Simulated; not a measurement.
Theory: DFT PBE, scalar-relativistic, plane waves, PAW. All cells share a 420 eV cutoff and Γ-centred k meshes spaced at most about 0.3 Å⁻¹ (about 0.25 or finer for metals, 2π included). No spin polarisation.

These are static total energies at zero pressure.

Two forms of AsP2 were relaxed alike.

A.

```
CELL_PARAMETERS angstrom
6.35337 0.00000 0.00000
0.00000 6.35337 0.00000
0.00000 0.00000 3.81887
ATOMIC_POSITIONS crystal
P 0.00000 0.24483 0.00000
P 0.00000 0.75517 0.00000
P 0.24483 0.00000 0.00000
P 0.75517 0.00000 0.00000
As 0.00000 0.50000 0.50000
As 0.50000 0.00000 0.50000
```

B.

```
CELL_PARAMETERS angstrom
6.58169 0.00000 0.00000
0.00000 6.58169 0.00000
0.00000 0.00000 2.59509
ATOMIC_POSITIONS crystal
P 0.88175 0.61825 0.00000
P 0.11825 0.38175 0.00000
P 0.61825 0.11825 0.00000
P 0.38175 0.88175 0.00000
As 0.50000 0.50000 0.00000
As 0.00000 0.00000 0.00000
```

Question: Which would you expect to be lower, and how large is the difference?

Answer: B is lower, by 70 meV/atom. A has space group P4/mmm (No. 123), 25.7 Å³/atom and no gap on its mesh; B has space group P4/mbm (No. 127), 18.7 Å³/atom and no gap. Counting all near atoms (for each partner element, those within 1.25 times its shortest distance or 1.15 times the sum of covalent radii, where it is the nearest in units of that sum or under 1.3; a plus sign parts groups by distance over the sum of covalent radii), A has As 4, P 4 and B has As 6, P 1+4. A holds P–P units of three or more atoms (shortest 2.20 Å); B holds P–P pairs (shortest 2.20 Å) and As–As chains (shortest 2.60 Å). The denser one is the lower, and pressure would at first widen the difference. Even the lower one lies +0.22 eV/atom against the reference forms of the elements (uncorrected), so neither is stable at this level. In A, P is surrounded by 2 P at 2.20 Å and 2 As at 2.50 Å; As is surrounded by 4 P at 2.50 Å. In B, P has 1 P at 2.20 Å, 2 P at 2.60 Å and 2 As at 2.63 Å; As is surrounded by 2 As at 2.60 Å and 4 P at 2.63 Å. Both come from invented guesses. The lowest form computed isn't among them: it has the marcasite type, space group Pnnm (No. 58), 19.7 Å³/atom and lies 23 meV/atom below the best shown.

Cells relaxed within their symmetry can be saddle points. Some structure types and database cells were kept out of the candidates from the start, so a known form may be missing.
